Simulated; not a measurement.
A crystal relaxed with r2SCAN in a plane-wave code has space group Cm (No. 8) and a = 10.581 Å, b = 3.823 Å, c = 7.626 Å, β = 110.8°.

```csv
atom,site,x,y,z
Xx,2a,0.4945,0.5000,0.9879
Xx,2a,0.2482,0.5000,0.6229
O,2a,0.0489,0.5000,0.5258
O,2a,0.2975,0.5000,0.8919
O,2a,0.4574,0.5000,0.7263
O,2a,0.2051,0.0000,0.6036
Xx,2a,0.0064,0.0000,0.5032
Sn,2a,0.2499,0.5000,0.1291
O,2a,0.0370,0.5000,0.0153
O,2a,0.2999,0.5000,0.4108
O,2a,0.4587,0.5000,0.2332
O,2a,0.1964,0.0000,0.1000
```

r2SCAN gives an indirect gap of 2.82 eV, from V₂ to Γ; the least direct gap is 3.10 eV at Y₂. HSE06 gives an indirect gap of 3.98 eV, from V₂ to Γ; the least direct gap is 4.27 eV at Y₂. Meshes: r2SCAN 8×8×4, HSE06 4×4×2. r2SCAN's ε∞ is 5.1, 5.4 and 5.4 along x, y and z.

**Question.** Which element is Xx?
A. Zr
B. Hf
C. Ti

**Answer.** C. Xx is Ti: a 12-atom cell of Ti3SnO8 built on the anatase structure (relaxed group Cm). Around Ti lie 6 O at 1.89–2.04 Å and 1 Ti at 3.07 Å; around Ti lie 6 O at 1.88–2.07 Å and 3 Ti at 3.06–3.07 Å; around O lie 3 Ti at 1.96–1.97 Å; around O lie 2 Ti at 1.93–1.95 Å and 1 Sn at 2.04 Å; around O lie 3 Ti at 1.89–2.07 Å; around Ti lie 6 O at 1.94–2.04 Å and 2 Ti at 3.06 Å; around Sn lie 6 O at 1.98–2.11 Å (further sites aren't listed).

Note: simulated data, non-magnetic, for a generated structure that need not be the stable one.

Spin-orbit coupling is left out, which matters wherever the heavy atoms make up the band edges.

The meshes of the hybrids are coarse, so their gaps aren't converged to the digits shown.

For a response run the program warns that the ground state's bands aren't all converged, so ε∞ carries an extra error.

Run times: 7 timed runs behind this (inputs of 12 atoms) needed 13 s to 2.5 min of wall time each (median 40 s), on one NVIDIA H100 GPU, with 2 threads of AMD EPYC 7R13 (Zen 3). Among them: r2SCAN single point, 23 s; r2SCAN relaxation, 36 s; HSE06 single point, 85 s. Each time covers all that its run computed. The hosts were shared, and the program was a development build.
